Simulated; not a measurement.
## Calculated with an electronic-structure code: EuCo2Si2, single run

Input:

```yaml
crystal:
  lattice:
    - [0.0, 4.01777211, 0.0]
    - [4.01777211, 0.0, 0.0]
    - [2.00888655, 2.00888655, -5.02728805]
  atoms:
    - { symbol: Xx, position: [0.38, 0.38, 0.24] }
    - { symbol: Si, position: [0.62, 0.62, 0.76] }
    - { symbol: Eu, position: [0.0, 0.0, 0.0], spin: -6.6 }
    - { symbol: Co, position: [0.75, 0.25, 0.5] }
    - { symbol: Co, position: [0.25, 0.75, 0.5] }
kpoints:
  mp_grid: { grid: [5, 5, 5], shift: [0, 0, 0] }
magnetization:
  spin_polarized: true
scf:
  occupations: { method: gaussian, width: 0.0145 }
  max_iter: 80
hamiltonian:
  pseudopotentials: { kind: paw }
  xc: pbe
basis:
  ecutwfc: 420
output:
  forces: true
  stress: true
  eigenvalues: true
```

Launch command:

```bash
dft run input.yaml --threads 1 --pin off --max-ram 2560MiB --backend cpu --events-out ev --progress --plain --runs-dir out
```

Origin of the cell: a known structure type with other elements, at an estimated volume, so it need not be a known compound.

Output:

```
Error: YAML parse error: error: line 7 column 17: `Xx` is not an element symbol (H … Og, case-exact)
 --> <input>:7:17
  |
5 |     - [2.008887, 2.008887, -5.027288]
6 |   atoms:
7 |     - { symbol: Xx, position: [0.38, 0.38, 0.24] }
  |                 ^ `Xx` is not an element symbol (H … Og, case-exact)
8 |     - { symbol: Si, position: [0.62, 0.62, 0.76] }
9 |     - { symbol: Eu, position: [0.0, 0.0, 0.0], spin: -6.6 }
  |
```

What went wrong?

It holds an unknown element: `crystal.atoms[0].symbol` typed as Xx. The program refused the input.

The run behind this (5 atoms in its input) lasted 0.01 s of wall time on one thread (processor not recorded). The program was a development build.
